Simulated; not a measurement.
## Equation of state of yttrium, dhcp

Theory: DFT, BLYP, plane waves (420 eV) with PAW, scalar-relativistic. The PAW files were generated under PBE, with cores re-solved for the functional.

The cell is scaled uniformly from the relaxed one, with fractional coordinates and shape fixed. Energies are extrapolated to zero smearing, pressures are those at the given smearing. Magnetic state: spin not included.

| V (Å³/atom) | E − E₀ (meV/atom) | P (GPa) |
| --- | --- | --- |
| 29.474 | 61.7 | 5.89 |
| 30.814 | 24.4 | 3.57 |
| 32.154 | 4.8 | 1.62 |
| 33.494 | 0.2 | -0.01 |
| 34.833 | 7.9 | -1.38 |
| 36.173 | 26.2 | -2.53 |
| 37.513 | 53.2 | -3.50 |

Problem. Fit a third-order Birch-Murnaghan equation.

Solution. V₀ = 33.29 Å³/atom, B₀ = 38 GPa, B₀′ = 3.4.

Run times: 7 timed runs behind this (BLYP equation of state; inputs of 4 atoms) took 1.5 to 3.5 s of wall time each (median 2.2 s), on 2 threads of Intel Xeon 6975P-C (Granite Rapids). The hosts were shared with other jobs. The program was a development build.
